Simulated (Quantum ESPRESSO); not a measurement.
Crystal: Si3N4.

```
Si N
1.0
     4.13078    0.00000    0.00000
     0.00000    4.13078    0.00000
     0.00000    0.00000    4.13078
Si N
3 4
Direct
  0.00000 0.00000 0.50000
  0.50000 0.00000 0.00000
  0.00000 0.50000 0.00000
  0.23952 0.23952 0.76048
  0.76048 0.76048 0.76048
  0.23952 0.76048 0.23952
  0.76048 0.23952 0.23952
```

The cell was built by a generator and needn't be a form met in nature.

| Property | Result |
| --- | --- |
| Program | Quantum ESPRESSO 7.5 |
| Task | single point |
| Functional | PBE |
| Potentials or basis | SSSP 1.3 efficiency PBE |
| Cutoff | 816 eV |
| Density cutoff | 6531 eV |
| k mesh | 7 × 7 × 7 |
| Occupations | fermi-dirac, width 0.05 eV |
| Spin | no spin polarisation |

On this cell: pressure -0.1 GPa; largest force 0.006 eV/Å; band gap on the k mesh 2.74 eV, indirect (least direct gap 2.92 eV).

The same run follows on a disturbed copy (atoms moved at random, drawn with an rms of 0.05 Å):

```
Si N
1.0
     4.13078    0.00000    0.00000
     0.00000    4.13078    0.00000
     0.00000    0.00000    4.13078
Si N
3 4
Direct
  0.99050 0.99048 0.49861
  0.50290 0.00076 0.00784
  0.01297 0.49923 0.99090
  0.24089 0.24603 0.76655
  0.76428 0.76597 0.76009
  0.22801 0.76342 0.23138
  0.75466 0.23913 0.22982
```

Task: What changes?

Result: The energy moves by +34.6 meV/atom; pressure 2.9 GPa; largest force 2.100 eV/Å; band gap on the k mesh 2.62 eV, indirect (least direct gap 2.86 eV).

Forces in eV/Å, atoms in the order of the input:
```
Si   0.668  1.727 -0.244
Si  -0.702 -0.030 -1.117
Si  -1.826  0.040  0.601
N    0.444 -1.512 -1.388
N   -0.605 -0.799  0.403
N    0.909  0.105  0.649
N    1.112  0.468  1.094
```

Stress tensor (GPa, compression positive):
```
 2.62  0.62 -1.40
 0.62  2.64  2.92
-1.40  2.92  3.44
```

Caveats: an odd mesh through Γ misses points on the zone boundary, where band edges often lie.

Of two timed runs behind this (PBE single point; inputs of 7 atoms), the shorter took 59 s of wall time and the longer 5.2 min, on one thread of Arm Neoverse V1. Launch command of the longer: `OMP_NUM_THREADS=1 pw.x -in pw.in > pw.out`. The hosts were shared, so the times are rough.
